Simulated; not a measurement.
Wurtzite CdS, relaxed with r2SCAN, was run in a PAW code under altered settings. All numbers are computed, without spin polarisation but where a row says otherwise.

```yaml
crystal:
  lattice:
    - [4.16460, 0.00000, 0.00000]
    - [-2.08230, 3.60665, 0.00000]
    - [0.00000, 0.00000, 6.76601]
  atoms:
    - { symbol: Cd, position: [0.33333, 0.66667, 0.99904] }
    - { symbol: Cd, position: [0.66667, 0.33333, 0.49904] }
    - { symbol: S, position: [0.33333, 0.66667, 0.37596] }
    - { symbol: S, position: [0.66667, 0.33333, 0.87596] }
```

The base run's other keys:
```yaml
kpoints:
  mp_grid: { grid: [6, 6, 4] }
hamiltonian:
  xc: pbe
scf:
  occupations: { method: fixed }
  n_extra_bands: 5
```

It takes 6 iterations with 1985 plane waves at 420 eV and 21 k points, and leaves a mean stress of +1.38 GPa. The gap over this mesh is 1.172 eV. It ran on 4 threads of Arm Neoverse V1 (shared host).

Outcomes, with energy and stress as changes against the base:
```tsv
setting	outcome	ΔF (meV/atom)	Δ mean stress (GPa)	gap on the mesh (eV)	iterations	wall time
kpoints.mp_grid.grid: [4, 4, 4]	converged	+7.2	+0.07	1.166	6	0.94 s
scf.n_extra_bands: 0	converged	0.0	0.00	1.172	6	1.3 s
crystal.symmetry.detect: false	converged	0.0	0.00	1.172	6	4.8 s
basis.ecutrho_ratio: 8	converged	0.0	0.00	1.172	6	1.6 s
scf.occupations: gaussian 0.05	converged	0.0	0.00	1.172	6	1.5 s
basis.ecutwfc: 300	converged, warned	+65	+0.06	1.177	6	0.99 s
basis.ecutwfc: 250	converged, warned	+816	+0.28	1.209	7	0.85 s
kpoints.mp_grid.grid: [5, 5, 5]	converged	+1.3	+0.01	1.171	6	1.2 s
scf.mixing.ndim: 2	converged	0.0	0.00	1.172	6	1.5 s
hamiltonian.xc: pw91	refused	–	–	–	–	0.01 s
hamiltonian.xc: pbesol	converged	–	-2.98	1.033	7	1.7 s
```
A dash marks a value that wasn't obtained or can't be compared. Stress is positive in compression. The base took 2 s.

- kpoints.mp_grid.grid: [4, 4, 4]. The free energy moves by +7.2 meV an atom, the mean stress by +0.07 GPa and the gap on the mesh by -0.006 eV (to 1.166). The mesh is too coarse.
- basis.ecutwfc: 300. 1177 plane waves in place of 1985. The free energy moves by +65 meV an atom, the mean stress by +0.06 GPa and the gap on the mesh by +0.005 eV (to 1.177). The basis is too small: these are errors of the cutoff. Warned: cutoff below recommended.
- basis.ecutwfc: 250. 941 plane waves in place of 1985. The free energy moves by +816 meV an atom, the mean stress by +0.28 GPa and the gap on the mesh by +0.037 eV (to 1.209). The basis is too small: these are errors of the cutoff. Warned: cutoff below recommended.
- hamiltonian.xc: pw91. The program doesn't start. Error: YAML parse error: line 14 column 7: hamiltonian.xc: unknown variant `pw91`, expected one of […]
- hamiltonian.xc: pbesol. The mean stress moves by -2.98 GPa and the gap on the mesh by -0.139 eV (to 1.033). It's another functional on the same cell, so totals aren't comparable.

Within 1 meV an atom, 0.1 GPa and 0.005 eV of the base stay: scf.n_extra_bands: 0; crystal.symmetry.detect: false; basis.ecutrho_ratio: 8; scf.occupations: gaussian 0.05; scf.mixing.ndim: 2.

Spin-orbit coupling is left out.
